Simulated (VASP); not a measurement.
## VASP inputs for CdTe (strained wurtzite)

INCAR

```
NELM = 120
EDIFF = 1E-7
LWAVE = .FALSE.
ENCUT = 520
SIGMA = 0.02
LCHARG = .FALSE.
IBRION = -1
ISMEAR = -1
NBANDS = 26
NSW = 0
GGA = PE
PREC = Accurate
LASPH = .TRUE.
ISIF = 2
LREAL = .FALSE.
```

KPOINTS

```
KPOINTS created by Atomic Simulation Environment
0
Gamma
6 6 4
0 0 0
```

KPOINTS_OPT

```
special points
6
Reciprocal
0.0000000000 0.0000000000 0.0000000000 1
0.5000000000 0.0000000000 0.0000000000 1
0.3333333333 0.3333333333 0.0000000000 1
0.0000000000 0.0000000000 0.5000000000 1
0.5000000000 0.0000000000 0.5000000000 1
0.3333333333 0.3333333333 0.5000000000 1
```

POSCAR

```
Cd Te
 1.0000000000000000
     4.4487440529809792    0.0000000000000000    0.0000000000000000
    -2.2243720264904896    3.8527253648164730    0.0000000000000000
     0.0000000000000000    0.0000000000000000    7.8331618660000002
 Cd  Te
   2   2
Cartesian
 -0.0000000000000001  2.5684835765443150  0.0602200024224304
  2.2243720264904892  1.2842417882721575  3.9768009354224301
 -0.0000000000000001  2.5684835765443150  2.8772156973275695
  2.2243720264904892  1.2842417882721575  6.7937966303275692
```

VASP ran with the recommended PBE PAW datasets (36 valence electrons in the cell).

Question: What does this run give?

Answer: gap between bands v and c 0.60 eV; least direct gap 0.60 eV; pressure 3.2 GPa.

Band v is the last that the valence electrons fill when counted band by band, and c is the next. Levels in eV from the top of v:

```
point    v−1      v     c   c+1
    Γ   0.00   0.00  0.60  2.10
    M  -1.74  -0.83  2.38  2.58
    K  -2.21  -1.97  2.86  3.87
    A  -0.38  -0.38  2.25  2.25
    L  -1.38  -1.38  1.93  1.93
    H  -1.56  -1.56  2.48  2.48
```

Run time: the PBE single point behind this (4 atoms in its input) took 80 s of wall time on one MPI rank of Intel Xeon Platinum 8488C. The command was `mpirun -np 1 vasp_std`. The host was shared with other jobs.
